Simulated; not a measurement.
Input file of a DFT run on TeO2 with the program:

```yaml
crystal:
  lattice:
    - [3.3563931142, 0.0, 0.0]
    - [-1.6781965571, 2.906721702, 0.0]
    - [0.0, 0.0, 5.4145587031]
  atoms:
    - { symbol: Te, position: [0.0, 0.0, 0.0] }
    - { symbol: O, position: [0.3333333333, 0.6666666667, 0.252] }
    - { symbol: O, position: [0.6666666667, 0.3333333333, 0.748] }
basis:
  ecutwfc: 420
  ecutrho_ratio: 4
kpoints:
  mp_grid: { grid: [12, 12, 6] }
hamiltonian:
  xc: pbe
scf:
  occupations: { method: gaussian, width: 0.05 }
output:
  forces: true
  stress: true
  eigenvalues: true
relax:
  f_tol: 0.01
  max_steps: 60
  cell: { stress_tol: 0.04 }
```

Launched as:
```sh
dft run input.yaml --threads 2 --pin off --max-ram 2662MiB --backend cpu --events-out ev --progress --plain --runs-dir out
```

This is a trial structure; measured cells of the compound in the Crystallography Open Database are in space groups Pbca, P41212.

What will the run give?

Final volume 18.94 Å³/atom, energy lowered by 237.3 meV/atom, pressure 0.0 GPa, gap on the mesh zero (metallic) (PBE, scalar-relativistic).

Output, machine lines left out:

```
Pseudopotentials: kind: paw
Pseudopotential: Te, paw, valence charge 16, recommended cutoff 420 eV (normal), Te.paw
Pseudopotential: O, paw, valence charge 6, recommended cutoff 420 eV (normal), O.paw
Crystal: 3 atoms, lattice volume = 52.825 Å³
Basis set: ecut = 420 eV, 1039 PW (Γ), exchange–correlation on 48×48×80 points (8 copies of the dense FFT grid, shifted against one another)
Bands: 18, of which v1, the nominal top of the filled ones, is band 14 counted from 1 (13 counted from 0)
Symmetry: 12 space group operations
Space group: P-3m1 (ITA 164), of the structure as read, at distance tolerance 3.8e-5 Å
k-points: 100 of 864
Initial density: superposition of atomic densities (neutral atoms: chi_scale 0, normalization atom), corrected by the library's trained network
Initial wavefunctions: pseudopotential atomic-orbital guess
Functional: x = pbe(κ = 0.804, μ = 0.21951), c = pbe(β = 0.06672)
```

SCF trace (energy estimate counted from the last row; the run made several SCF loops, for ionic steps, more bands or searches for a lower state, numbered loop.iteration):
```
iteration  ΔE (eV)  density residual (eV)
      1.1    0.711                5.01e-3
      1.2    0.712                1.58e-3
      1.3    0.712                1.65e-4
      1.4    0.712                5.17e-5
      1.5    0.712                8.29e-6
      1.6    0.712                1.51e-6
      1.7    0.712                1.62e-7
      1.8    0.712                3.20e-9
      2.1   -0.024                5.04e-1
      2.2   -0.024                5.72e-1
      2.3    0.086                3.39e-3
      2.4    0.085                3.12e-4
      2.5    0.085                1.93e-5
        …        …                      …
     14.3  2.9e-05                1.64e-7
     14.4    0.000               6.34e-10
     14.5    0.000               8.01e-11
     14.6    0.000               2.16e-12
```

```
SCF converged after 6 iterations
Free energy (F): -8111.496669 eV
E sigma→0 (E₀):  -8111.496420 eV
Entropy (-TS):   -0.000498 eV (-0.166 meV/atom)
Fermi energy:    5.899470 eV
--- Forces (eV/Å), atoms counted from 1 ---
  atom   1  Te     0.00000000     0.00000000     0.00000000
  atom   2  O      0.00000000     0.00000000     0.00038973
  atom   3  O      0.00000000     0.00000000    -0.00038973
--- Stress (GPa, compression-positive) ---
        0.003075       0.000000       0.000000
        0.000000       0.003075       0.000000
        0.000000       0.000000       0.039377
  P = ⅓ Tr σ = 0.0152 GPa (0.152 kbar)
--- Relaxed structure (11 steps of the walk, 11 accepted, 3 SCFs on fresh bases) ---
  F+E_penalty+E_count = -8111.49666899 eV   max|allowed force component| = 3.897e-4 eV/Å   (the final SCF, on the basis selected at the relaxed cell)
  cell:  # Å, volume = 56.8147 Å³
    - [3.47149, 0.00000, 0.00000]
    - [-1.73575, 3.00640, 0.00000]
    - [0.00000, 0.00000, 5.44374]
  atoms:
    - { symbol: Te, position: [0.00000, 0.00000, 0.00000] }
    - { symbol: O, position: [0.33333, 0.66667, 0.18301] }
    - { symbol: O, position: [0.66667, 0.33333, 0.81699] }
```

Cost: 32 s on 2 threads of Arm Neoverse V2 (shared host), peak memory 0.39 GiB.

For elements this heavy, spin–orbit coupling would shift levels and gaps; it isn't included here. Compounds of this kind are often insulators, so the metal found may come from the functional, which lacks a U or exact exchange, or from the structure.
